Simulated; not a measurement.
**Calculated with an electronic-structure code: Li2S, relaxation**

input.yaml:

```yaml
crystal:
  lattice:
    - [0.0, 2.87033, 2.87033]
    - [2.87033, 0.0, 2.87033]
    - [2.87033, 2.87033, 0.0]
  atoms:
    - { symbol: Li, position: [0.25, 0.25, 0.25] }
    - { symbol: Li, position: [0.75, 0.75, 0.75] }
    - { symbol: S, position: [0.0, 0.0, 0.0] }
  symmetry: { tolerance: 0.0003 }
kpoints:
  mp_grid: { grid: [5, 5, 5], shift: [0, 0, 0] }
magnetization:
  spin_polarized: false
scf:
  occupations: { method: methfessel_paxton, width: 0.0238 }
  mixing: { algorithm: msr1, beta: 0.05, ndim: 4 }
hamiltonian:
  pseudopotentials: { kind: paw }
  xc: pbe
basis:
  ecutwfc: 420
output:
  forces: true
  stress: true
  eigenvalues: true
relax:
  max_steps: 40
  cell: {}
```

The command:

```bash
dft run input.yaml --threads 1 --pin off --max-ram 2560MiB --backend cpu --events-out ev --progress --plain --runs-dir out
```

Origin of the cell: a known structure type with other elements, at an estimated volume, so it need not be a known compound.

Output (shortened):

```
SCF iter   1: F=—  HF=-1315.503228 eV  Δρ=3.97e-4  dr2=9.47e-5
SCF iter   2: F=—  HF=-1315.503039 eV  S|Δr|=    0.00e0  Δρ=1.91e-4  dr2=5.14e-6
SCF iter   3: F=—  HF=-1315.503041 eV  S|Δr|=    0.00e0  Δρ=1.82e-4  dr2=4.64e-6
SCF iter   4: F=—  HF=-1315.503062 eV  S|Δr|=    0.00e0  Δρ=1.25e-4  dr2=2.18e-6
SCF iter   5: F=-1315.503099 eV  HF=-1315.503099 eV  S|Δr|=    0.00e0  Δρ=9.47e-6  dr2=2.45e-8
relax step   1: F+E_penalty+E_count = -1315.503099 eV  Δ(F+E_penalty+E_count) = +0.000e0 eV  max|allowed force component| = 7.710e-18 eV/Å  Δτ_max = 0.0000 Å  P = -0.711 GPa  Ω = 47.296 Å³  ( […]
relax step   2: F+E_penalty+E_count = -1315.504796 eV  Δ(F+E_penalty+E_count) = -1.697e-3 eV  max|allowed force component| = 8.751e-17 eV/Å  Δτ_max = 0.0000 Å  P = -0.247 GPa  Ω = 46.734 Å³ […]
relax step   3: F+E_penalty+E_count = -1315.505021 eV  Δ(F+E_penalty+E_count) = -2.254e-4 eV  max|allowed force component| = 4.086e-17 eV/Å  Δτ_max = 0.0000 Å  P = +0.006 GPa  Ω = 46.440 Å³ […]
relax step   4: F+E_penalty+E_count = -1315.505009 eV  Δ(F+E_penalty+E_count) = +1.273e-5 eV  max|allowed force component| = 4.896e-17 eV/Å  Δτ_max = 0.0000 Å  P = +0.007 GPa  Ω = 46.440 Å³  stress off target by 6.90e-3 GPa […]
SCF 4 converged in 5 iterations: F = -1315.505009 eV  dr2 = 3.17e-12
basis re-selected at this cell: Δ(F+E_penalty+E_count) = +1.273e-5 eV, ΔP = +0.001 GPa vs the last step (what re-selecting the basis moved, of the pressure what is left beyond the Pulay corre […]
SCF converged after 5 iterations
Stability not checked: this state was not tested for a lower state beside it, because cold or Methfessel-Paxton smearing, or corrected tetrahedra, fill the levels in a way that the test cannot read (fill_not_monotonic; […]
Free energy (F): -1315.505009 eV
Harris-Foulkes:  -1315.505009 eV  (|F-HF|=1.68e-11)
Internal energy: -1315.505009 eV  (E = F + TS)
E sigma→0 (E₀):  -1315.505009 eV
Fermi energy:    4.150132 eV
--- Per-component energies (eV) ---
  E_band       = -178.170199
  E_kinetic    = 152.617780
  E_local      = -369.683395  (includes V_loc(G=0)·N_el)
  E_nonlocal   = -38.088091
  E_hartree    = 112.341483
  E_xc         = -120.181019
  E_vxc        = -117.198938  (∫ρ·V_xc dr)
  E_paw        = -642.493264  (= ΣΔE_a)
  E_vpaw       = -30.500567  (= ΣTr[D̂ρ^β])
  E_aug_tail   = 0.000050  (compensation charges beyond the density's cutoff)
  E_ewald      = -410.018553
  E_smearing   = -0.000000  (= −TS)
  Σ components = -1315.505009   (vs F -1315.505009, Δ=0.00e0)
--- Forces (eV/Å), atoms counted from 1 ---
  atom   1  Li     0.000000     0.000000     0.000000
  atom   2  Li    -0.000000    -0.000000    -0.000000
  atom   3  S     -0.000000     0.000000     0.000000
  max |Σ_I F_I| component: 9.25e-18 eV/Å
--- Stress (GPa, compression-positive) ---
        0.006898      -0.000000      -0.000000
       -0.000000       0.006898      -0.000000
       -0.000000       0.000000       0.006898
  P = ⅓ Tr σ = 0.0069 GPa (0.069 kbar)
--- Relaxed structure (3 steps of the walk, 3 accepted, 1 SCFs on fresh bases) ---
  F+E_penalty+E_count = -1315.505009 eV   max|allowed force component| = 4.896e-17 eV/Å   (the final SCF, on the basis selected at the relaxed cell)
  cell:  # Å, volume = 46.4401 Å³
    - [0.0, 2.852907, 2.852907]
    - [2.852907, 0.0, 2.852907]
    - [2.852907, 2.852907, 0.0]
  atoms:
    - { symbol: Li, position: [0.250000, 0.250000, 0.250000] }
    - { symbol: Li, position: [0.75, 0.75, 0.75] }
    - { symbol: S, position: [0.0, 0.0, 0.0] }
```

Caveats: the relaxation held the start's symmetry, so the end may be a saddle point.

The run took 2.1 s on 1 thread of Arm Neoverse V1, on a shared host, peak memory 0.27 GiB, from the program's own first density.
